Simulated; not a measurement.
Computed with DFT PBE, scalar-relativistic, plane waves, PAW. Cutoff 420 eV, Γ-centred meshes of about 0.25 Å⁻¹ or finer for metals and 0.3 Å⁻¹ for insulators (2π included), Gaussian smearing. No spin polarisation.

These are static total energies at zero pressure.

Two forms of La2N3O were relaxed alike.

A.

Space group P1 (No. 1). a = 4.089 Å, b = 4.446 Å, c = 7.363 Å, α = 106.91°, β = 101.13°, γ = 90.01°
```
atom  site  symmetry       x       y       z
  La    1a         1  0.9730  0.1355  0.8396
  La    1a         1  0.3591  0.4849  0.5283
   N    1a         1  0.5365  0.2876  0.1365
   N    1a         1  0.7964  0.3418  0.2429
   N    1a         1  0.4042  0.0467  0.6558
   O    1a         1  0.9309  0.5786  0.7219
```

B.

Space group P3m1 (No. 156). a = 4.046 Å, b = 4.046 Å, c = 8.014 Å, α = 90.00°, β = 90.00°, γ = 120.00°
| atom | site | symmetry | x | y | z |
| --- | --- | --- | --- | --- | --- |
| La | 1b | 3m. | 0.3333 | 0.6667 | 0.3176 |
| La | 1c | 3m. | 0.6667 | 0.3333 | 0.6788 |
| N | 1a | 3m. | 0.0000 | 0.0000 | 0.0657 |
| N | 1a | 3m. | 0.0000 | 0.0000 | 0.9187 |
| N | 1c | 3m. | 0.6667 | 0.3333 | 0.3904 |
| O | 1b | 3m. | 0.3333 | 0.6667 | 0.6288 |

Problem. Which would you expect to be lower, and how large is the difference?

Solution. A is lower, by 25 meV/atom. A has space group P1 (No. 1), 20.9 Å³/atom and no gap on its mesh; B has space group P3m1 (No. 156), 18.9 Å³/atom and no gap. Counting N or O atoms around La (for each partner element, those within 1.25 times its shortest distance or 1.15 times the sum of covalent radii, where it is the nearest in units of that sum or under 1.3; a plus sign parts groups by distance over the sum of covalent radii; a slash parts the counts of unlike sites), A has La 4+3/7 and B has La 4+3. A and B both hold N–N pairs. The lower one is the more open, so pressure narrows the difference. In A, La on its first site has 2 O at 2.37 Å, 2 N at 2.39–2.42 Å, 1 N at 2.78 Å and 2 N at 3.01–3.07 Å; N on its first site has 1 N at 1.17 Å, 1 La at 2.78 Å and 2 La at 2.99–3.01 Å; O is surrounded by 4 La at 2.37–2.46 Å; 3 more sites not described. In B, around La on its first site lie 3 N at 2.41 Å, 1 O at 2.49 Å and 3 N at 3.09 Å; around N on its first site lies 1 N at 1.18 Å; O is surrounded by 4 La at 2.37–2.49 Å; 3 more sites not described. Both come from trial cells of a structure search.

For metals, differences of a few meV/atom aren't resolved. In P1, P3m1 an odd number of electrons in the primitive cell allows no gap without spin; a larger cell or a magnetic state could open one. A magnetic state wasn't ruled out in cells without spin, among them P3m1. With atoms moved at random, A came back. B had no clear such test and can be a saddle point.

Wall-clock times, where recorded: PBE phonon run, 9.7 min on 3 threads; PBE cell relaxation (2 runs, 6 atoms), 6.3 to 16 min each on one thread. They ran on Arm Neoverse V1. Launch command of the longest: `dft run input.yaml --threads 1 --pin off --max-ram 2560MiB --backend cpu --events-out ev --progress --plain --runs-dir out`. Each time covers all that its run computed. The hosts were shared, so the times are rough. The program was a development build.
